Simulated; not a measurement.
A trial form of Na₂Hg₂Se₃

These are results of DFT PBE, scalar-relativistic, plane waves, PAW, not measurements. Cutoff 420 eV, Gaussian smearing, Γ-centred meshes. Cell and atoms relax first on a coarse mesh and then on a finer one. In between, the cell is made exact in the group found at 0.06 Å. In metals the finer mesh still leaves noise of several meV/atom or more. The steps can't lower the symmetry of their start. No spin polarisation.

Recipe of this trial structure of Na₂Hg₂Se₃: random cell by space group and Wyckoff sites (R-3m, No. 166). Lengths were set from tabulated atomic sizes, so they are only a guess.

Space group R-3m:H (No. 166). a = 7.668 Å, b = 7.668 Å, c = 10.612 Å, α = 90.00°, β = 90.00°, γ = 120.00°
| atom | site | symmetry | x | y | z |
| --- | --- | --- | --- | --- | --- |
| Na | 6c | 3m | 0.3333 | 0.6667 | 0.9181 |
| Hg | 3a | -3m | 0.0000 | 0.0000 | 0.0000 |
| Hg | 3b | -3m | 0.3333 | 0.6667 | 0.1667 |
| Se | 9d | .2/m | 0.1667 | 0.3333 | 0.8333 |

Energies over the elements count from the elements' standard structures at the same level, with no fitted energy shifts. The references include crystalline Hg.

Task: Describe the relaxed structure.

Result: The symmetry stays R-3m (No. 166). The volume per atom grows by 10.5 %, from 25.7 to 28.4 Å³. The shortest distance goes from 2.39 Å (Na–Se) to 2.76 Å (Na–Hg). The ratio c/a of the conventional cell changes by a factor of 1.44. The energy falls by about 0.41 eV/atom (the start's value is from the coarse mesh). Conventional cell: a = 7.021 Å, c = 13.990 Å. Around Na lie 1 Hg at 2.76 Å and 3 Se at 2.78 Å; Hg on its first site is surrounded by 6 Se at 3.09 Å; around Hg on its second site lie 2 Na at 2.76 Å and 6 Se at 3.51 Å; Se is surrounded by 2 Na at 2.78 Å, 2 Hg at 3.09 Å, 4 Se at 3.51 Å and 2 Hg at 3.51 Å.

```cif
data_structure
_symmetry_space_group_name_H-M 'P 1'
_symmetry_Int_Tables_number 1
_cell_length_a 6.1790
_cell_length_b 6.1790
_cell_length_c 6.1790
_cell_angle_alpha 69.246
_cell_angle_beta 69.246
_cell_angle_gamma 69.246
_cell_volume 199.10
loop_
_atom_site_label
_atom_site_type_symbol
_atom_site_fract_x
_atom_site_fract_y
_atom_site_fract_z
_atom_site_occupancy
Na1 Na 0.30250 0.30250 0.30250 1
Na2 Na 0.69750 0.69750 0.69750 1
Hg1 Hg 0.00000 0.00000 0.00000 1
Hg2 Hg 0.50000 0.50000 0.50000 1
Se1 Se 0.00000 0.00000 0.50000 1
Se2 Se 0.50000 0.00000 0.00000 1
Se3 Se 0.00000 0.50000 0.00000 1
```

Task: How does it come out in energy, and is it a metal?

Result: The formation energy is −0.08 eV/atom and the gap on the 6×6×6 mesh of the 7-atom cell is 0 eV (a metal).

Whether it is stable depends on the other phases of the system, which aren't compared here.

The last run used Gaussian smearing of 0.10 eV. Spin–orbit coupling, which can matter for Hg, is left out. The reference form of Se is held partly by dispersion forces, which this level lacks. Symmetry constrained the relaxation, so the result can be a saddle point.

Wall time of the runs with 7 atoms in the input, where recorded: PBE single point, 3.5 s; PBE cell relaxation (2 runs), 46 to 66 s each. They ran on one thread of AMD EPYC 7B13 (Zen 3). Launch command: `dft run input.yaml --threads 1 --pin off --max-ram 2560MiB --backend cpu --events-out ev --progress --plain --runs-dir out`. Each time covers all that its run computed. The hosts were shared with other jobs. The program was a development build.
